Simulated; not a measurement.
Hf started on a B site in zincblende BAs, 64 atoms, charge −1

Level of theory: DFT, PBEsol, PAW, plane waves.

Command:

```sh
dft run in.yaml --threads 8 --pin off --max-ram 15200MiB --runs-dir r --events-out ev --progress --plain
```

The input less its lattice and atoms:

```yaml
crystal:
  symmetry: { detect: false }
kpoints:
  mp_grid: { grid: [1, 1, 1], shift: [0.25, 0.25, 0.25] }
hamiltonian:
  xc: pbesol
total_charge: -1
scf:
  occupations: { method: fermi_dirac, width: 0.01 }
relax:
  f_tol: 0.03
  max_steps: 80
  escape_saddle: false
  adjacent_minimum: "off"
output:
  forces: true
  eigenvalues: true
  populations: true
  charged_corrections: { epsilon: 9.8 }
  write_density: true
  write_potential: true
  elf: true
  volumetric_format: npy
```

Start:

```
B Hf As
1.0
     9.53576    0.00000    0.00000
     0.00000    9.53576    0.00000
     0.00000    0.00000    9.53576
B Hf As
31 1 32
Direct
  0.00041 0.00165 0.00025
  0.00241 0.00214 0.50205
  0.00195 0.50057 0.99870
  0.00198 0.50152 0.50005
  0.50053 0.99699 0.99801
  0.50244 0.00250 0.50012
  0.49962 0.49966 0.00079
  0.24996 0.25095 0.99907
  0.25026 0.25106 0.49906
  0.24723 0.74972 0.00054
  0.25325 0.74987 0.49885
  0.75023 0.25024 0.99792
  0.74768 0.24888 0.49970
  0.75367 0.75176 0.00022
  0.75021 0.75042 0.50412
  0.24601 0.99985 0.24836
  0.25102 0.00082 0.74970
  0.25027 0.50102 0.25229
  0.24879 0.50007 0.74835
  0.75383 0.00300 0.24972
  0.74924 0.99749 0.75005
  0.75030 0.50067 0.24635
  0.75073 0.49910 0.75215
  0.99963 0.25040 0.24910
  0.00037 0.24682 0.75110
  0.99638 0.74769 0.24800
  0.99878 0.74744 0.75157
  0.50076 0.25195 0.24733
  0.49815 0.24587 0.74472
  0.49763 0.75380 0.24905
  0.49996 0.75149 0.75363
  0.50119 0.49865 0.50046
  0.12357 0.12808 0.12689
  0.12387 0.12628 0.62213
  0.12387 0.62563 0.12285
  0.12714 0.62890 0.62455
  0.62346 0.12469 0.12580
  0.62376 0.12928 0.62338
  0.62600 0.62532 0.12524
  0.62730 0.62288 0.62450
  0.37619 0.37727 0.12529
  0.37480 0.37440 0.62533
  0.37470 0.87725 0.12637
  0.37607 0.87354 0.62667
  0.87323 0.37752 0.12509
  0.87229 0.37673 0.62196
  0.87439 0.87467 0.12436
  0.87528 0.87620 0.62806
  0.37635 0.12347 0.37822
  0.37303 0.12691 0.87184
  0.37327 0.62541 0.37352
  0.37956 0.62544 0.87555
  0.87701 0.12644 0.37275
  0.87452 0.12281 0.87826
  0.87296 0.62629 0.37508
  0.87512 0.62874 0.87501
  0.12552 0.37527 0.37355
  0.12534 0.37790 0.87289
  0.12193 0.87321 0.37515
  0.12543 0.87323 0.87131
  0.62120 0.37690 0.37482
  0.62006 0.37772 0.87736
  0.62815 0.87576 0.37543
  0.62466 0.87487 0.87588
```

Steps:

```csv
step,energy less the first (eV),largest force component (eV/Å)
start,0.000,8.032
1,-5.813,3.011
2,-7.893,0.185
3,-7.930,0.024
```

A structure on the way, about -7.89 eV from the start:

```xyz
64
Lattice="9.5358 0.0000 0.0000 0.0000 9.5358 0.0000 0.0000 0.0000 9.5358" Properties=species:S:1:pos:R:3 pbc="T T T"
B     0.0030    0.0051    9.5318
B     9.5345    0.0051    4.7703
B     9.5342    4.7725    9.5312
B     9.5354    4.7696    4.7675
B     4.7706    9.5338    9.5307
B     4.7751    0.0052    4.7664
B     4.7710    4.7683    9.5309
B     2.3749    2.3849    9.5316
B     2.3158    2.3205    4.7673
B     2.3746    7.1613    9.5293
B     2.3192    7.2192    4.7559
B     7.1517    2.3767    9.5308
B     7.2081    2.3251    4.7673
B     7.1566    7.1649    0.0017
B     7.2171    7.2183    4.7773
B     2.3681    0.0128    2.3724
B     2.3748    9.5331    7.1498
B     2.3118    4.7861    2.3131
B     2.3222    4.7655    7.2024
B     7.1575    0.0017    2.3752
B     7.1513    0.0105    7.1548
B     7.2022    4.7706    2.3232
B     7.2176    4.7754    7.2200
B     9.5338    2.3843    2.3707
B     9.5276    2.3749    7.1526
B     9.5216    7.1585    2.3734
B     0.0009    7.1601    7.1536
B     4.7667    2.3189    2.3171
B     4.7709    2.3146    7.2057
B     4.7643    7.2274    2.3116
B     4.7808    7.2093    7.2100
Hf    4.7529    4.7722    4.7702
As    1.1898    1.2035    1.1880
As    1.1542    1.1587    5.9624
As    1.1487    5.9745    1.1495
As    1.1888    5.9700    5.9579
As    5.9630    1.1581    1.1540
As    5.9641    1.1931    5.9604
As    5.9619    5.9706    1.1827
As    6.1806    6.1654    6.1650
As    3.5773    3.5836    1.1836
As    3.3732    3.3617    6.1690
As    3.5685    8.3946    1.1524
As    3.5831    8.3571    5.9612
As    8.3744    3.5848    1.1553
As    8.3540    3.5794    5.9672
As    8.3475    8.3550    1.1879
As    8.3802    8.3913    5.9691
As    3.5756    1.1855    3.5758
As    3.5769    1.1569    8.3802
As    3.3702    6.1783    3.3624
As    3.5794    5.9667    8.3515
As    8.3850    1.1626    3.5745
As    8.3467    1.1956    8.3478
As    8.3490    5.9652    3.5807
As    8.3841    5.9733    8.3809
As    1.1848    3.5840    3.5735
As    1.1532    3.5808    8.3757
As    1.1481    8.3893    3.5684
As    1.1903    8.3511    8.3421
As    6.1537    3.3725    3.3722
As    5.9614    3.5777    8.3516
As    5.9688    8.3582    3.5773
As    5.9643    8.3823    8.3767
```

End:

```
B Hf As
1.0
     9.53576    0.00000    0.00000
     0.00000    9.53576    0.00000
     0.00000    0.00000    9.53576
B Hf As
31 1 32
Direct
  0.99997 0.00032 0.99967
  0.99932 0.00000 0.50022
  0.99939 0.50096 0.99931
  0.99964 0.50039 0.49965
  0.50054 0.99996 0.99933
  0.50001 0.00008 0.49970
  0.49999 0.50035 0.99935
  0.24959 0.25029 0.99985
  0.24293 0.24346 0.49930
  0.24975 0.75005 0.99969
  0.24370 0.75595 0.50050
  0.74959 0.25031 0.99975
  0.75526 0.24462 0.50058
  0.74947 0.75002 0.99986
  0.75605 0.75637 0.50024
  0.24955 0.00059 0.24945
  0.24974 0.00038 0.74932
  0.24292 0.50011 0.24280
  0.24365 0.50144 0.75517
  0.74957 0.00044 0.24960
  0.74942 0.00064 0.74922
  0.75522 0.50141 0.24388
  0.75610 0.50105 0.75569
  0.00010 0.25018 0.24939
  0.99984 0.25021 0.74934
  0.99985 0.75007 0.24947
  0.00012 0.75004 0.74928
  0.49946 0.24379 0.24314
  0.50103 0.24422 0.75526
  0.50096 0.75602 0.24345
  0.50055 0.75623 0.75555
  0.49702 0.49959 0.49907
  0.12527 0.12579 0.12504
  0.12140 0.12195 0.62450
  0.12147 0.62525 0.12133
  0.12436 0.62542 0.62457
  0.62474 0.12228 0.12152
  0.62487 0.12510 0.62460
  0.62488 0.62536 0.12427
  0.64677 0.64689 0.64615
  0.37548 0.37609 0.12442
  0.35287 0.35303 0.64772
  0.37594 0.87925 0.12164
  0.37561 0.87604 0.62502
  0.87862 0.37655 0.12191
  0.87567 0.37613 0.62516
  0.87505 0.87560 0.12518
  0.87814 0.87869 0.62485
  0.37542 0.12510 0.37533
  0.37599 0.12237 0.87862
  0.35300 0.64824 0.35244
  0.37565 0.62575 0.87533
  0.87867 0.12256 0.37572
  0.87511 0.12585 0.87492
  0.87565 0.62586 0.37539
  0.87829 0.62563 0.87801
  0.12456 0.37602 0.37527
  0.12172 0.37655 0.87853
  0.12169 0.87926 0.37573
  0.12541 0.87558 0.87488
  0.64660 0.35445 0.35370
  0.62542 0.37618 0.87534
  0.62530 0.87606 0.37540
  0.62497 0.87863 0.87791
```

The run converged.

Time: 67 s of wall time on 8 threads of an EPYC 7R43 processor, on a host shared with other runs; peak host memory 2 GiB.

Problem. How much energy did the relaxation gain, and which atom moved most?

Solution. 7.93 eV in 3 steps, from a start with small random displacements; atom 61 (As) moved 0.38 Å, the median atom 0.04 Å (drift of the whole cell removed).

The run had no spin, and a state with a moment may lie lower. The one k point has no symmetry partners, which can distort the end along one axis.
